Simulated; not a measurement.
All numbers below come from an electronic-structure code, DFT PBE, scalar-relativistic, plane waves, PAW. Settings: cutoff 420 eV, Γ-centred meshes spaced at most about 0.3 Å⁻¹ (2π included), Gaussian smearing. No spin polarisation in the final relaxations.

Temperature and zero-point effects are left out.

Two relaxed structures of Zn4SeS3:

A.

```
Zn Se S
1.0
    -2.75797    2.75797    5.51284
     2.75797   -2.75797    5.51284
     2.75797    2.75797   -5.51284
Zn Se S
4 1 3
Direct
  0.37010 0.88640 0.00000
  0.11360 0.11360 0.48371
  0.88640 0.37010 0.00000
  0.62990 0.62990 0.51629
  0.50000 0.50000 0.00000
  0.75000 0.25000 0.50000
  0.25000 0.75000 0.50000
  0.00000 0.00000 0.00000
```

B.

```
Zn Se S
1.0
     3.89523    0.00000    0.00000
    -1.94762    3.37337    0.00000
     0.00000    0.00000   12.78720
Zn Se S
4 1 3
Direct
  0.33333 0.66667 0.00004
  0.33333 0.66667 0.51132
  0.66667 0.33333 0.24436
  0.66667 0.33333 0.75522
  0.66667 0.33333 0.43853
  0.33333 0.66667 0.18499
  0.33333 0.66667 0.69539
  0.66667 0.33333 0.94014
```

Question: Which form is favoured at zero pressure, and by what margin per atom?

Answer: A is lower, by 7 meV/atom. A has Se and S ordered on zinc blende sites, space group I-42m (No. 121), 21.0 Å³/atom and a gap of 1.76 eV on its mesh; B has Se and S ordered on wurtzite sites, space group P3m1 (No. 156), 21.0 Å³/atom and a gap of 1.51 eV. Counting S or Se atoms around Zn (for each partner element, those within 1.25 times its shortest distance or 1.15 times the sum of covalent radii, where it is the nearest in units of that sum or under 1.3), A and B both have Zn 4. Both come from invented guesses.

Kohn–Sham gaps at this level usually fall short of measured ones. Cells relaxed within their symmetry can be saddle points.

Of two of the runs behind this (PBE cell relaxation; inputs of 8 atoms), the shorter took 3.8 min of wall time and the longer 6.4 min, on one thread of Intel Xeon at 2.5 GHz (Skylake/Cascade Lake). Launch command: `dft run input.yaml --threads 1 --pin off --max-ram 2560MiB --backend cpu --events-out ev --progress --plain --runs-dir out`. The hosts were shared, and the program was a development build.
